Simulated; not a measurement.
# Prototype screening

All numbers below come from DFT r2SCAN, scalar-relativistic, plane waves, PAW. Settings: cutoff 500 eV, Γ-centred meshes no coarser than 0.19 Å⁻¹ for metals and 0.3 Å⁻¹ for insulators (2π included), Gaussian smearing.

Each formula was placed on the sites of the named type and relaxed at zero pressure without lowering the symmetry. No run is spin-polarised. The smearing is 0.1 eV for metals and 0.01 to 0.02 eV otherwise. Energies over the elements count from the elements' standard structures at the same level, with no empirical corrections.

For metals, differences of a few meV/atom aren't resolved. No dispersion correction is applied, so the spacing between layers, chains or molecules is poorly fixed, and with it the volume and density (Br P3_121). Spin–orbit coupling is left out.

```tsv
formula	started on type	final group	a or a / b (Å)	c (Å)	V (Å³/atom)	E over elements (eV/atom)	gap on mesh (eV)
NiBTe3	cubic perovskite	Pm-3m	5.04	5.04	25.7	1.20	0.00
Br	beta-tin	I4_1/amd	5.67	3.74	30.1	0.56	0.00
Br	fcc	Fm-3m	4.70	4.70	26.0	0.70	0.00
Br	trigonal selenium	P3_121	4.15	7.34	36.5	0.09	0.00
```

Cost: 8 timed runs behind this took 1.6 s to 4.8 min of wall time each (median 30 s), on 1 to 8 threads of Arm Neoverse V2 (where recorded). Some hosts were shared with other jobs. The program was a development build.
